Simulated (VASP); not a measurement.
A run of VASP 6.6.1 is set up as follows.

Contents of INCAR:

```
ALGO = Normal
EDIFF = 1E-7
ENCUT = 520
GGA = CA
ISIF = 2
ISMEAR = 0
ISPIN = 2
LASPH = True
LCHARG = True
LDAU = True
LDAUJ = 0 0
LDAUL = 2 -1
LDAUPRINT = 1
LDAUTYPE = 2
LDAUU = 8 0
LELF = True
LMAXMIX = 4
LORBIT = 11
LREAL = False
LVHAR = True
LWAVE = False
MAGMOM = 0 0
NBANDS = 19
NELM = 80
PREC = Accurate
SIGMA = 0.05
```

KPOINTS

```
k-points
0
Gamma
  6 6 6
```

File POSCAR:

```
PtS
1.0
    0.0000000000      2.8954083300      2.8954083300
    2.8954083300      0.0000000000      2.8954083300
    2.8954083300      2.8954083300      0.0000000000
Pt S
1 1
Direct
    0.0000000000      0.0000000000      0.0000000000
    0.2500000000      0.2500000000      0.2500000000
```

Potentials or basis: VASP PAW LDA potentials, release 64 (Pt, S).

Run with:

```bash
$ cat potpaw_LDA.64/Pt/POTCAR potpaw_LDA.64/S/POTCAR > POTCAR
$ mpirun -np 1 vasp_std > vasp.out
```

(1) What does it give for the net moment?

(2) Estimate the band gap on the k mesh.

Answers

(1) 0.00 μB per cell.

(2) none (metal or under the smearing width).

Time and hardware: the LDA+U single point behind this (2 atoms in its input) took 17 s of wall time on one MPI rank of AMD EPYC 9R45 (Zen 5). The host was shared, so the time is rough.
